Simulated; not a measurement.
IrRu:

```
CELL_PARAMETERS angstrom
2.75769 0.00000 0.00000
0.00000 2.75769 0.00000
0.00000 0.00000 3.89974
ATOMIC_POSITIONS crystal
Ru 0.00000 0.00000 0.00000
Ir 0.50000 0.50000 0.50000
```

The cell was built by a generator and needn't be a form met in nature.

```yaml
Program: an electronic-structure code
Task: relaxation of cell and atoms
Functional: PBE0
Potentials_or_basis: built-in PAW
Cutoff: "420 eV (not typed: the program's choice for these potentials)"
k_mesh: 5 × 5 × 4
Occupations: fermi-dirac, width 0.05 eV
Spin: no spin polarisation
```

At the start: volume 14.83 Å³/atom.

Problem. Where does the relaxation end?

Solution. It ends after 8 steps and the volume is 13.58 Å³/atom (-8.4 %); space group P4/mmm (No. 123, to 0.05 Å).

Step by step:
```csv
step,energy change (eV),largest force (eV/Å),volume (Å³)
1,0.0000,0.0000,29.66
2,-0.1416,0.0000,25.76
3,-0.2324,0.0000,27.41
4,-0.2353,0.0000,27.17
5,-0.2353,0.0000,27.15
6,-0.2338,0.0000,27.15
7,-0.2338,0.0000,27.15
8,-0.2338,0.0000,27.15
```

Final structure:
```
CELL_PARAMETERS angstrom
2.66985 0.00000 0.00000
0.00000 2.66985 0.00000
0.00000 0.00000 3.80917
ATOMIC_POSITIONS crystal
Ru 0.00000 0.00000 0.00000
Ir 0.50000 0.50000 0.50000
```

Caveat: the k mesh is coarse (spacing up to 0.46 Å⁻¹), so the values aren't converged, least of all with exact exchange; the plane-wave basis is chosen anew once the cell has moved, so the energies of steps on either side of that aren't comparable; the PAW data sets come from PBE, with cores solved anew for the run's functional, which leaves a small shift of forces and pressure.

The PBE0 cell relaxation behind this (2 atoms in its input) needed 43 s on one NVIDIA H100 GPU, with 2 threads of AMD EPYC 7R13 (Zen 3). The host was shared with other jobs. The program was a development build.
